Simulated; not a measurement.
# LaSi (FeB type): response to moved atoms and strain, part 2 of 2

Aim: move atoms of LaSi (FeB type) or strain its cell, and read the forces, the stress and the rise in energy.

DFT PBE, scalar-relativistic, plane waves, PAW. Earlier steps stand in the parts before.

## 6. All atoms moved at random (σ = 0.15 Å), cell strained at random (1 %)

The input, input.yaml:

```yaml
crystal:
  lattice:
    - [8.4419674104, 0.0683168371, -0.0536984002]
    - [0.0324096795, 3.9705889476, -0.0130127976]
    - [-0.0384867342, -0.0196595423, 6.0482831193]
  atoms:
    - { symbol: La, position: [0.8280353413, 0.2143278946, 0.190654538] }
    - { symbol: La, position: [0.3399310773, 0.2147209944, 0.3434599525] }
    - { symbol: La, position: [0.1769691953, 0.7810877468, 0.8666218764] }
    - { symbol: La, position: [0.666685903, 0.7700637519, 0.5961687772] }
    - { symbol: Si, position: [-0.0549854206, 0.2935430216, 0.6102701133] }
    - { symbol: Si, position: [0.4624340594, 0.3110415447, 0.9010825132] }
    - { symbol: Si, position: [1.0492395908, 0.7208117518, 0.369818922] }
    - { symbol: Si, position: [0.5316902535, 0.6944032941, 0.1219233075] }
basis:
  ecutwfc: 420
  ecutrho_ratio: 4
kpoints:
  mp_grid: { grid: [4, 8, 6] }
hamiltonian:
  xc: pbe
scf:
  occupations: { method: gaussian, width: 0.05 }
output:
  forces: true
  stress: true
  eigenvalues: true
```

Run with:

```console
$ dft run input.yaml --threads 4 --pin off --max-ram 8192MiB --backend cpu --events-out ev --progress --plain --runs-dir out
```

Standard output (excerpt; [...] marks lines left out):

```text
Warning: RAYON_NUM_THREADS=4 ignored (pool sized by the plan → 4); use --threads N
[...]
Pseudopotentials: kind: paw
Pseudopotential: La, paw, valence charge 11, recommended cutoff 420 eV (normal), La.paw
Pseudopotential: Si, paw, valence charge 4, recommended cutoff 420 eV (normal), Si.paw
Functional definition: PBE
[...]
Crystal: 8 atoms, lattice volume = 202.712 Å³
Basis set: ecut = 420 eV, 3975 PW (Γ), exchange–correlation on 120×54×90 points (8 copies of the dense FFT grid, shifted against one another)
Bands: 38, of which v1, the nominal top of the filled ones, is band 30 counted from 1 (29 counted from 0)
Symmetry: 1 space group operations
Space group: P1 (ITA 1), of the structure as read, at distance tolerance 5.9e-5 Å
k-points: 100 of 192 (time reversal used)
[...]
SCF converged after 7 iterations
Free energy (F): -27547.259291 eV
[...]
E sigma→0 (E₀):  -27547.254980 eV
Entropy (-TS):   -0.008621 eV (-1.078 meV/atom)
Fermi energy:    10.741212 eV
[...]
--- Forces (eV/Å), atoms counted from 1 ---
  atom   1  La    -1.27497493     0.19141315    -3.60558512
  atom   2  La    -1.40878309     0.13748553     1.94770507
  atom   3  La    -0.15679175    -0.00319597     0.25091519
  atom   4  La     0.07036133     0.23220737     1.04929038
  atom   5  Si     1.28083381    -0.48836473     1.72533989
  atom   6  Si    -0.27242758    -2.90518192    -2.86768061
  atom   7  Si     0.31779806     0.08977071     0.52410445
  atom   8  Si     1.44399627     2.74586228     0.97589910
[...]
--- Stress (GPa, compression-positive) ---
        2.328664       0.205763       2.400435
        0.205763       8.015231       2.497532
        2.400435       2.497532       6.678332
  P = ⅓ Tr σ = 5.6741 GPa (56.741 kbar)
--- Band table (eV; the first three rows and the last of 100) ---
[...]
```

Run time: 23 s. Hardware: 4 threads of Arm Neoverse V1, shared host; peak memory 0.88 GiB.

Result: volume 25.339 Å³/atom, pressure 5.67 GPa, no gap.

Forces on the atoms, as numbers:

```
atom  x (eV/Å)  y (eV/Å)  z (eV/Å)
 La1    -1.275     0.191    -3.606
 La2    -1.409     0.137     1.948
 La3    -0.157    -0.003     0.251
 La4     0.070     0.232     1.049
 Si5     1.281    -0.488     1.725
 Si6    -0.272    -2.905    -2.868
 Si7     0.318     0.090     0.524
 Si8     1.444     2.746     0.976
```

## 7. All atoms moved at random (σ = 0.06 Å), cell strained at random (1 %)

The input, input.yaml:

```yaml
crystal:
  lattice:
    - [8.4524946076, -0.0333472656, -0.0816807641]
    - [-0.0158200267, 4.0170071802, -0.0425410329]
    - [-0.0585422629, -0.064270364, 6.0037287052]
  atoms:
    - { symbol: La, position: [0.8180129076, 0.2344846918, 0.1133222433] }
    - { symbol: La, position: [0.3201370549, 0.2570257678, 0.3906227318] }
    - { symbol: La, position: [0.169130253, 0.7448920255, 0.8734573546] }
    - { symbol: La, position: [0.6842918242, 0.7326172411, 0.6142708041] }
    - { symbol: Si, position: [-0.0285718486, 0.273496384, 0.6089044524] }
    - { symbol: Si, position: [0.4664710652, 0.2571919557, 0.8869769234] }
    - { symbol: Si, position: [1.0322951914, 0.7441682319, 0.3971095319] }
    - { symbol: Si, position: [0.5382335523, 0.7561237022, 0.1153359585] }
basis:
  ecutwfc: 420
  ecutrho_ratio: 4
kpoints:
  mp_grid: { grid: [4, 8, 6] }
hamiltonian:
  xc: pbe
scf:
  occupations: { method: gaussian, width: 0.05 }
output:
  forces: true
  stress: true
  eigenvalues: true
```

Run with:

```console
$ dft run input.yaml --threads 4 --pin off --max-ram 8192MiB --backend cpu --events-out ev --progress --plain --runs-dir out
```

Standard output (excerpt; [...] marks lines left out):

```text
Warning: RAYON_NUM_THREADS=4 ignored (pool sized by the plan → 4); use --threads N
[...]
[... 4 set-up lines as earlier in the session ...]
[...]
Crystal: 8 atoms, lattice volume = 203.803 Å³
Basis set: ecut = 420 eV, 3981 PW (Γ), exchange–correlation on 120×54×90 points (8 copies of the dense FFT grid, shifted against one another)
Bands: 38, of which v1, the nominal top of the filled ones, is band 30 counted from 1 (29 counted from 0)
[... 2 set-up lines as earlier in the session ...]
k-points: 100 of 192 (time reversal used)
[...]
SCF converged after 7 iterations
Free energy (F): -27549.279277 eV
[...]
E sigma→0 (E₀):  -27549.275364 eV
Entropy (-TS):   -0.007825 eV (-0.978 meV/atom)
Fermi energy:    10.766431 eV
[...]
--- Forces (eV/Å), atoms counted from 1 ---
  atom   1  La     0.21067108     0.25176212    -0.00913513
  atom   2  La     0.08803025    -0.07698065    -0.32354446
  atom   3  La     0.70323458     0.41648631     0.86759432
  atom   4  La    -0.17728842     0.35258578     0.06274868
  atom   5  Si    -0.47056370    -1.01241032     0.29376215
  atom   6  Si    -0.10126792    -0.28724177    -0.15025065
  atom   7  Si     0.07620081     0.46333524    -0.89385537
  atom   8  Si    -0.32902748    -0.10753525     0.15267775
[...]
--- Stress (GPa, compression-positive) ---
        0.391686       0.740340       0.926403
        0.740340       0.859962       0.523614
        0.926402       0.523614       2.016648
  P = ⅓ Tr σ = 1.0894 GPa (10.894 kbar)
--- Band table (eV; the first three rows and the last of 100) ---
[...]
```

Run time: 23 s. Hardware: 4 threads of Arm Neoverse V1, shared host; peak memory 0.88 GiB.

Result: volume 25.475 Å³/atom, pressure 1.09 GPa, metallic.

Forces on the atoms, as numbers:

```
atom  x (eV/Å)  y (eV/Å)  z (eV/Å)
 La1     0.211     0.252    -0.009
 La2     0.088    -0.077    -0.324
 La3     0.703     0.416     0.868
 La4    -0.177     0.353     0.063
 Si5    -0.471    -1.012     0.294
 Si6    -0.101    -0.287    -0.150
 Si7     0.076     0.463    -0.894
 Si8    -0.329    -0.108     0.153
```

## 8. Results

The summary covers parts 1 to 2.

| change | change of free energy (meV/atom) | largest force (eV/Å) | largest change of stress (GPa) |
| --- | --- | --- | --- |
| atom 8 (Si) moved 0.02 Å along x | 0.13 | 0.110 | 0.01 |
| atom 3 (La) moved 0.02 Å along y | 0.12 | 0.094 | 0.04 |
| strain e3 = -0.01, atoms carried along | 1.06 | 0.029 | 1.33 |
| strain e5 = -0.02, atoms carried along | 1.34 | 0.043 | 0.83 |
| all atoms moved at random (σ = 0.15 Å), cell strained at random (1 %) | 282.51 | 4.091 | 8.03 |
| all atoms moved at random (σ = 0.06 Å), cell strained at random (1 %) | 30.02 | 1.192 | 2.01 |

Moving atom 8 by 0.02 Å meets a restoring force of 0.112 eV/Å along the move, a force constant of about 5.6 eV/Å². Moving atom 3 by 0.02 Å meets a restoring force of 0.094 eV/Å along the move, a force constant of about 4.7 eV/Å². The strain e3 = -0.01 changes that stress component by +1.33 GPa (compression positive), a ratio of 133 GPa; that is a secant over a finite strain with the atoms carried along, not the elastic constant. The strain e5 = -0.02 changes that stress component by +0.83 GPa (compression positive), a ratio of 42 GPa; that is a secant over a finite strain with the atoms carried along, not the elastic constant. No change lowers the energy by more than 0.5 meV/atom; other distortions weren't tried.
